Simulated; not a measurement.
Below is a relaxed structure of ZrMoS3. The cell was found from a structure generator's guess, not taken from experiment.

Computed with DFT PBE, scalar-relativistic, plane waves, PAW. Cutoff 420 eV, Γ-centred mesh, Gaussian smearing, no spin polarisation.

```cif
data_structure
_symmetry_space_group_name_H-M 'P 1'
_symmetry_Int_Tables_number 1
_cell_length_a 4.6277
_cell_length_b 4.6277
_cell_length_c 4.6277
_cell_angle_alpha 90.000
_cell_angle_beta 90.000
_cell_angle_gamma 90.000
_cell_volume 99.11
loop_
_atom_site_label
_atom_site_type_symbol
_atom_site_fract_x
_atom_site_fract_y
_atom_site_fract_z
_atom_site_occupancy
Zr1 Zr 0.50000 0.50000 0.50000 1
Mo1 Mo 0.00000 0.00000 0.00000 1
S1 S 0.00000 0.00000 0.50000 1
S2 S 0.00000 0.50000 0.00000 1
S3 S 0.50000 0.00000 0.00000 1
```

The zero of energy is the elements' standard structures at the same level; no fitted shifts are applied.

(1) Find its symmetry and describe it.

(2) How far does it lie from the elements in energy?

(3) Is it a metal?

Results:

(1) Pm-3m (No. 221), the cubic perovskite type. Conventional cell: a = 4.628 Å. Around Zr lie 12 S at 3.27 Å; Mo has 6 S at 2.31 Å; S is surrounded by 2 Mo at 2.31 Å, 4 Zr at 3.27 Å and 8 S at 3.27 Å.

(2) −0.06 eV/atom.

(3) Yes, bands cross the Fermi level on the 8×8×8 mesh.

The last run used an 8×8×8 mesh for its 5-atom cell and Gaussian smearing of 0.10 eV. The reference form of S is held partly by dispersion forces, which this level lacks. A structure relaxed within its symmetry needn't be a true minimum. Another cell of ZrMoS3 relaxed alike, in Cmmm, lies 50 meV/atom lower, so this cell isn't the stable form at this level.

Wall-clock times with 5 atoms in the input, where recorded: PBE single point, 21 s; PBE cell relaxation (2 runs), 87 s to 2.7 min each. They ran on one thread of Arm Neoverse V1. Launch command: `dft run input.yaml --threads 1 --pin off --max-ram 2560MiB --backend cpu --events-out ev --progress --plain --runs-dir out`. Each time covers all that its run computed. The hosts were shared with other jobs. The program was a development build.
